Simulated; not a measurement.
Level of theory: DFT PBE, scalar-relativistic, plane waves, PAW. Settings: cutoff 420 eV, Γ-centred meshes spaced at most about 0.3 Å⁻¹, and about 0.25 Å⁻¹ or finer for metals (2π included), Gaussian smearing. Collinear spin in cells that started with moments and kept them past the coarse steps, no spin elsewhere.

These are static total energies at zero pressure.

Two relaxed structures of TaTi2Si3:

A. (no spin)

```
CELL_PARAMETERS angstrom
3.56287 0.00000 0.00000
0.00000 3.56287 0.00000
0.00000 0.00000 9.85373
ATOMIC_POSITIONS crystal
Ti 0.00000 0.00000 0.50000
Ti 0.00000 0.00000 0.00000
Ta 0.50000 0.50000 0.50000
Si 0.00000 0.00000 0.74418
Si 0.00000 0.00000 0.25582
Si 0.50000 0.50000 0.00000
```

B. (site moments Ta 0.5 μB)

```
CELL_PARAMETERS angstrom
4.77821 0.00000 0.00000
0.00000 4.77821 0.00000
0.00000 0.00000 7.08638
ATOMIC_POSITIONS crystal
Ti 0.00000 0.50000 0.50000
Ti 0.50000 0.00000 0.50000
Ta 0.00000 0.00000 0.00000
Si 0.00000 0.00000 0.66084
Si 0.00000 0.00000 0.33916
Si 0.50000 0.50000 0.50000
```

Question: Which form is favoured at zero pressure, and by what margin per atom?

Answer: A is lower, by 230 meV/atom. A has space group P4/mmm (No. 123), 20.8 Å³/atom and no gap on its mesh; B has space group P4/mmm (No. 123), 27.0 Å³/atom and no gap. Counting Si atoms around Ta and Ti (those within 1.25 times the shortest such distance or 1.15 times the sum of covalent radii; a plus sign parts nearer from farther groups; the shortest distance is added where it is long for a bond; a slash parts the counts of unlike sites), A has Ta 8 from 3.5 Å, Ti 2/6 and B has Ta 2, Ti 2+4. B holds Si–Si pairs (shortest 2.28 Å); in A the shortest Si–Si distance is 3.56 Å. Their magnetic states differ too. The denser one is the lower, and pressure would at first widen the difference. Even the lower one lies +0.75 eV/atom against the reference forms of the elements (uncorrected), so neither is stable at this level. In A, Ti on its first site has 2 Si at 2.41 Å and 4 Ta at 2.52 Å; around Ta lie 4 Ti at 2.52 Å and 8 Si at 3.48 Å; Si on a site of symmetry 4mm is surrounded by 2 Ti at 2.41–2.52 Å; 2 more sites not described. In B, Ti has 2 Si at 2.39 Å and 4 Si at 2.65 Å; Ta has 2 Si at 2.40 Å; around Si on a site of symmetry 4mm lie 1 Si at 2.28 Å, 1 Ta at 2.40 Å and 4 Ti at 2.65 Å; 1 more site not described. Both come from invented guesses. A third cell relaxed alike, in P-3m1, lies 1.08 eV/atom below the lower of the two.

Spin–orbit coupling, which can matter for Ta, is left out. Another magnetic order may lie lower. Cells relaxed within their symmetry can be saddle points.

Run times: 3 of the runs behind this (PBE cell relaxation; inputs of 6 atoms) took 45 s to 4 min of wall time each, on one thread of Arm Neoverse V1. Launch command: `dft run input.yaml --threads 1 --pin off --max-ram 2560MiB --backend cpu --events-out ev --progress --plain --runs-dir out`. The hosts were shared, and the program was a development build.
